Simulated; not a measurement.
Theory: DFT PBE, scalar-relativistic, plane waves, PAW. All cells share a 420 eV cutoff and Γ-centred k meshes spaced at most about 0.3 Å⁻¹ (about 0.25 or finer for metals, 2π included). No spin polarisation in the final relaxations.

All energies are static (0 K, no zero-point motion).

Compare these two cells of Sc₃GaN₄, each relaxed at this level.

A.

```cif
data_structure
_symmetry_space_group_name_H-M 'Pmmm'
_symmetry_Int_Tables_number 47
_cell_length_a 3.1553
_cell_length_b 4.4995
_cell_length_c 6.2590
_cell_angle_alpha 90.000
_cell_angle_beta 90.000
_cell_angle_gamma 90.000
_cell_volume 88.86
loop_
_atom_site_label
_atom_site_type_symbol
_atom_site_symmetry_multiplicity
_atom_site_Wyckoff_symbol
_atom_site_fract_x
_atom_site_fract_y
_atom_site_fract_z
_atom_site_occupancy
Sc1 Sc 1 a 0.00000 0.00000 0.00000 1
Sc2 Sc 2 t 0.50000 0.50000 0.25450 1
Ga1 Ga 1 c 0.00000 0.00000 0.50000 1
N1 N 1 e 0.00000 0.50000 0.00000 1
N2 N 2 s 0.50000 0.00000 0.25586 1
N3 N 1 g 0.00000 0.50000 0.50000 1
```

B.

```cif
data_structure
_symmetry_space_group_name_H-M 'Pm-3m'
_symmetry_Int_Tables_number 221
_cell_length_a 4.4703
_cell_length_b 4.4703
_cell_length_c 4.4703
_cell_angle_alpha 90.000
_cell_angle_beta 90.000
_cell_angle_gamma 90.000
_cell_volume 89.33
loop_
_atom_site_label
_atom_site_type_symbol
_atom_site_symmetry_multiplicity
_atom_site_Wyckoff_symbol
_atom_site_fract_x
_atom_site_fract_y
_atom_site_fract_z
_atom_site_occupancy
Sc1 Sc 3 d 0.50000 0.00000 0.00000 1
Ga1 Ga 1 b 0.50000 0.50000 0.50000 1
N1 N 3 c 0.00000 0.50000 0.50000 1
N2 N 1 a 0.00000 0.00000 0.00000 1
```

Task: Which arrangement of the elements on these sites is preferred, and by what margin?

Result: A is lower, by 14 meV/atom. The two share one framework of sites and differ in which element sits where. A has Sc and Ga ordered on rock salt sites, space group Pmmm (No. 47), 11.1 Å³/atom and a gap of 0.54 eV on its mesh; B has Sc and Ga ordered on rock salt sites, space group Pm-3m (No. 221), 11.2 Å³/atom and no gap. Counting N atoms around Ga and Sc (those within 1.25 times the shortest such distance or 1.15 times the sum of covalent radii), A and B both have Sc 6, Ga 6. In A, Sc on a site of symmetry mmm has 6 N at 2.25 Å and 2 Ga at 3.13 Å; Ga is surrounded by 6 N at 2.20–2.25 Å, 10 Sc at 3.13–3.15 Å and 2 Ga at 3.16 Å; N on a site of symmetry mmm is surrounded by 6 Sc at 2.24–2.25 Å; 3 more sites not described. In B, Sc is surrounded by 6 N at 2.24 Å, 4 Ga at 3.16 Å and 8 Sc at 3.16 Å; Ga is surrounded by 6 N at 2.24 Å and 12 Sc at 3.16 Å; N on a site of symmetry 4/mmm is surrounded by 2 Ga at 2.24 Å and 4 Sc at 2.24 Å; 1 more site not described. Both come from invented guesses.

Kohn–Sham gaps at this level usually fall short of measured ones. The zero gap of Pm-3m may come from the functional, which often closes small gaps, or the cell may be a true semimetal. With atoms moved at random, Pmmm came back. Other cells relaxed within their symmetry can be saddle points.

Run times: of two of the runs behind this (PBE cell relaxation; inputs of 8 atoms), the shorter took 16 s of wall time and the longer 70 s, on one thread of Intel Xeon 6975P-C (Granite Rapids). Launch command: `dft run input.yaml --threads 1 --pin off --max-ram 2560MiB --backend cpu --events-out ev --progress --plain --runs-dir out`. The hosts were shared with other jobs. The program was a development build.
